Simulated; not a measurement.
## NiP (zincblende structure): a workflow

Computed with an electronic-structure code (plane waves, PAW, 500 eV cutoff): r²SCAN, scalar-relativistic, collinear spin, Γ-centred 12×12×12 mesh, 0.05 eV Gaussian smearing. The datasets are the program's generated set soft_2.

This is a trial structure; measured cells of the compound in the Crystallography Open Database are in space group Pbca.

The start:

```
Ni P
1.0
     0.00000    2.30522    2.30522
     2.30522    0.00000    2.30522
     2.30522    2.30522    0.00000
Ni P
1 1
Cartesian
  0.0000 0.0000 0.0000
  1.1526 1.1526 1.1526
```

Starting moments (μB, in the order of the atoms): 0.8, 0.0.

The first steps of the search for zero pressure:

```csv
run,level,k-mesh,kind,V (Å³/atom),P (GPa),gap on the mesh (eV),largest moment (μB)
1,"PBE, 420 eV",8×8×8,fixed cell,12.25,57.1,metal,0.05
2,"PBE, 420 eV",8×8×8,fixed cell,13.72,25.8,metal,0.12
```

(1) At which volume does r²SCAN reach zero pressure?

Answer:

(1) 15.60 Å³/atom, about 27.4 % over the start.

The steps that followed:

```csv
run,level,k-mesh,kind,V (Å³/atom),P (GPa),E − E(final) (meV/atom),gap on the mesh (eV),largest moment (μB)
3,"PBE, 420 eV",8×8×8,fixed cell,15.37,5.4,–,metal,0.16
4,"PBE, 420 eV",8×8×8,fixed cell,16.05,-0.1,–,metal,0.17
5,r²SCAN,12×12×12,fixed cell,16.05,-3.4,4.9,metal,0.00
6,r²SCAN,12×12×12,fixed cell,15.69,-0.7,0.2,metal,0.00
7,r²SCAN,12×12×12,fixed cell,15.60,0.0,0.0,metal,0.00
```

Cell and atoms are those of this level's equilibrium.

The final structure (symmetry read at 0.01 Å). Symmetry: F-43m, No. 216, cubic system. Conventional cell: a = 4.997 Å, b = 4.997 Å, c = 4.997 Å, α = 90.00°, β = 90.00°, γ = 90.00°. Around Ni (site symmetry -43m) lie 4 P at 2.16 Å. P (site symmetry -43m) has 4 Ni at 2.16 Å as nearest neighbours. (Shells end 15 % past the nearest neighbour.)

```json
{"atom": "Ni", "site": "4a", "symmetry": "-43m", "x": "0.0000", "y": "0.0000", "z": "0.0000"}
{"atom": "P", "site": "4d", "symmetry": "-43m", "x": "0.2500", "y": "0.2500", "z": "0.7500"}
```

- None of 4 magnetic starts ended more than 0.5 meV/atom under the solution without spin polarisation.
- At the final geometry the gap, band path included, is zero (metallic) and no site carries a moment.
- The equation of state gives B0 = 128 GPa and B0′ = 4.5.
- Against the elements' standard states, run alike and uncorrected, the formation energy is -0.14 eV/atom.
- The runs in the table took roughly 2.5 core-minutes.

**Why it comes out so.**

With 23 valence electrons in the calculation's cell and no magnetic order, the bands, two electrons each, can't all be full or empty: band theory demands a metal. (Only strong correlation, outside this picture, could make a Mott insulator of it.)
